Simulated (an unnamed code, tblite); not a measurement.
## A script for KMgCl3 (GFN1-xTB)

These are simulated results from tblite 0.8.0, not measurements. The cell was built from a prototype and was relaxed with r2SCAN in plane waves (unnamed code). It may be hypothetical. All runs are without spin polarisation.

The symmetry is Pm-3m (No. 221, cubic); a = 4.966 Å in the conventional setting, 24.49 Å³ an atom. K is surrounded by 12 Cl at 3.51 Å; Mg is surrounded by 6 Cl at 2.48 Å; Cl is surrounded by 2 Mg at 2.48 Å and 4 K at 3.51 Å.

tblite solves periodic systems at the zone centre alone, so the script builds a cluster of 2×2×2 conventional cells (40 atoms), which folds in a coarse mesh of k points.

run.py reads:

```python
import json
from ase import Atoms
from ase.build import make_supercell
from ase.units import Bohr, GPa, Hartree
from tblite.interface import Calculator

atoms = Atoms(['K', 'Mg', 'Cl', 'Cl', 'Cl'],
              cell=[[4.96577231, 0.0, 0.0], [0.0, 4.96577231, 0.0], [0.0, 0.0, 4.96577231]],
              scaled_positions=[[0.0, 0.0, 0.0], [0.5, 0.5, 0.5], [0.5, 0.5, 0.0], [0.5, 0.0, 0.5], [0.0, 0.5, 0.5]],
              pbc=True)
cluster = make_supercell(atoms, [[2, 0, 0], [0, 2, 0], [0, 0, 2]])
calc = Calculator('GFN1-xTB', cluster.numbers, cluster.positions / Bohr, lattice=cluster.cell[:] / Bohr, periodic=cluster.pbc)
calc.set('temperature', 0.02 / Hartree)
calc.set('max-iter', 150)
res = calc.singlepoint()
levels = res.get('orbital-energies') * Hartree
nv = round(res.get('orbital-occupations').sum() / 2)
cells = len(cluster) // len(atoms)
out = {'energy_per_cell': res.get('energy') * Hartree / cells, 'homo': levels[nv - 1], 'lumo': levels[nv],
       'stress': (-res.get('virial') * Hartree / cluster.get_volume() / GPa).tolist(), 'charges': res.get('charges')[:len(atoms)].tolist(), 'electrons': 2 * nv / cells}
json.dump(out, open('results.json', 'w'))
for key, value in out.items():
    print(key, value)
```

Command: `python run.py`.

What it printed:

```
------------------------------------------------------------
  cycle        total energy    energy error   density error
------------------------------------------------------------
      1     -111.5175938095  -1.1134334E+02   6.7040807E-01
      2     -109.2543319581   2.2632619E+00   3.6666159E-01
      3     -31.46567342771   7.7788659E+01   7.5585092E-01
      4     -107.9506202824  -7.6484947E+01   2.1553444E-01
      5     -112.1557819421  -4.2051617E+00   9.7777639E-02
      6     -112.4657217780  -3.0993984E-01   7.5995092E-02
      7     -112.7221019923  -2.5638021E-01   6.0891090E-02
      8     -113.1070094684  -3.8490748E-01   1.8848413E-02
      9     -113.1542963791  -4.7286911E-02   1.4784600E-03
     10     -113.1539641073   3.3227185E-04   2.0852354E-03
     11     -113.1544390747  -4.7496743E-04   8.5705643E-04
     12     -113.1545312901  -9.2215371E-05   1.1676544E-04
     13     -113.1545327807  -1.4905994E-06   1.5604798E-05
     14     -113.1545328124  -3.1772757E-08   8.6268678E-07
------------------------------------------------------------

energy_per_cell -384.8864590957271
homo -5.941675221696126
lumo -3.888558133946084
stress [[-2.6906349024463374, -2.0741689361966982e-05, -2.074168936356148e-05], [-2.0741689361925996e-05, -2.6906349024463503, -2.0741689349307163e-05], [-2.074168936352834e-05, -2.0741689349249768e-05, -2.6906349024463534]]
charges [0.6473093518641131, 0.6266191968952434, -0.42465101075305095, -0.424651010753051, -0.42465101075304734]
electrons 24.0
```

The cycle table is in hartree for the whole cluster, and the lines after it are in eV (the energy for one cell). The printed stress is in GPa and positive in compression, and the pressure is its mean diagonal.

GFN1-xTB gives a gap of 2.05 eV. On the same cell, plane-wave PBE (unnamed code, 6×6×6 k points and the special points) gives a gap of 4.41 eV and r2SCAN a gap of 5.29 eV; on shared hosts these took about 4.6 and 11 core-seconds on the 5-atom cell. Semilocal gaps usually lie below measured ones. xTB was fitted to molecules, so gaps, charges and pressures of solids can be far off, and the gap also depends on the size of the cluster.

The same script was run on cells scaled at fixed shape and fractional coordinates:

```tsv
volume (Å³/atom)	energy (meV/atom)	pressure (GPa, positive in compression)	gap (eV)
21.55	-15.9	1.47	2.58
23.02	-17.4	-0.99	2.30
24.49	0.0	-2.69	2.05
25.96	30.4	-3.86	1.83
27.43	69.7	-4.65	1.64
```

A Birch-Murnaghan fit puts the minimum at 22.36 Å³/atom, 8.7 % below the given cell, with a bulk modulus of 36.6 GPa at fixed shape.

xTB was fitted mostly to molecules, and a small cluster samples few k points, so gaps, pressures and kinks along a curve can be far from a solid's.
